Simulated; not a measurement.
# ThPd2Ge2 (ThCr2Si2 type): equation of state

One table from this session's results is given with a row withheld; the runs are named, their logs left out.

Method: DFT PBE, scalar-relativistic, plane waves, PAW.

1 further run of the same task is left out (it didn't finish).

## The starting structure

The structure is tetragonal, space group I4/mmm (No. 139). The conventional cell has a = 4.336 Å, b = 4.336 Å, c = 10.229 Å, α = 90.00°, β = 90.00°, γ = 90.00°. Th (site symmetry 4/mmm) is surrounded by 8 Ge at 3.31 Å and 8 Pd at 3.35 Å. Around Pd (site symmetry -4m2) lie 4 Ge at 2.54 Å. Ge (site symmetry 4mm) is surrounded by 1 Ge at 2.47 Å and 4 Pd at 2.54 Å.

Coordinates:

```
CELL_PARAMETERS angstrom
-2.16825 2.16825 5.11458
2.16825 -2.16825 5.11458
2.16825 2.16825 -5.11458
ATOMIC_POSITIONS crystal
Th 0.00000 0.00000 0.00000
Pd 0.75000 0.25000 0.50000
Pd 0.25000 0.75000 0.50000
Ge 0.37903 0.37903 0.00000
Ge 0.62097 0.62097 0.00000
```

An earlier run at PBE left this cell at 19.236 Å³/atom and -0.02 GPa (10×10×10 mesh).

Volume factors to run: 0.980, 1.020, 0.960, 1.040, 1.070, 1.100, 0.945.

The first run:

Contents of input.yaml:

```yaml
crystal:
  lattice:
    - [-2.1536958974, 2.1536958974, 5.0802511777]
    - [2.1536958974, -2.1536958974, 5.0802511777]
    - [2.1536958974, 2.1536958974, -5.0802511777]
  atoms:
    - { symbol: Th, position: [0.0, 0.0, 0.0] }
    - { symbol: Pd, position: [0.75, 0.25, 0.5] }
    - { symbol: Pd, position: [0.25, 0.75, 0.5] }
    - { symbol: Ge, position: [0.3790279547, 0.3790279547, 0.0] }
    - { symbol: Ge, position: [0.6209720453, 0.6209720453, 0.0] }
basis:
  ecutwfc: 420
  ecutrho_ratio: 4
kpoints:
  mp_grid: { grid: [10, 10, 10] }
hamiltonian:
  xc: pbe
scf:
  occupations: { method: gaussian, width: 0.05 }
output:
  forces: true
  stress: true
  eigenvalues: true
relax:
  f_tol: 0.01
  max_steps: 40
  cell: { stress_tol: 0.1, fix: [volume] }
```

The run is started by

```
dft run input.yaml --threads 4 --pin off --max-ram 8192MiB --backend cpu --events-out ev --progress --plain --runs-dir out
```

Among the steps run: Volume × 0.980; Volume × 1.020; At 0.960 of the relaxed volume; Volume × 1.040; Volume × 1.070; At 1.100 of the relaxed volume; At 0.945 of the relaxed volume.

One of the session's tables, all rows but one given; the rest of the session is left out.

It belongs to the step «The fit». 

| volume (Å³/atom) | energy (meV/atom) | pressure (GPa) |
| --- | --- | --- |
| 18.178 | 25.75 | 8.25 |
| 18.467 | ? | ? |
| 18.851 | 3.17 | 2.70 |
| 19.236 | 0.00 | -0.02 |
| 19.621 | 2.99 | -2.42 |
| 20.006 | 11.43 | -4.56 |
| 20.583 | 32.97 | -7.32 |
| 21.160 | 63.65 | -9.63 |

Estimate the missing values for volume (Å³/atom) = 18.467.

Worked estimate for «energy (meV/atom)». A straight line through the neighbours (18.178, 25.75) and (18.851, 3.17) gives 25.75 + (3.17 − 25.75) × (18.467 − 18.178) / (18.851 − 18.178) = 16.05; a parabola fitted to 3 rows on both sides gives 13.40.

**Answer.** energy (meV/atom): 13.20; pressure (GPa): 5.72. In «energy (meV/atom)» the line misses by +2.85 and the parabola by +0.20.

Wall-clock times with 5 atoms in the input, where recorded: PBE fixed-volume relaxation (7 runs), 26 to 28 s each; PBE single point, 44 s. They ran on 4 threads of Arm Neoverse V1. Each time covers all that its run computed. The hosts were shared, so the times are rough. The program was a development build.
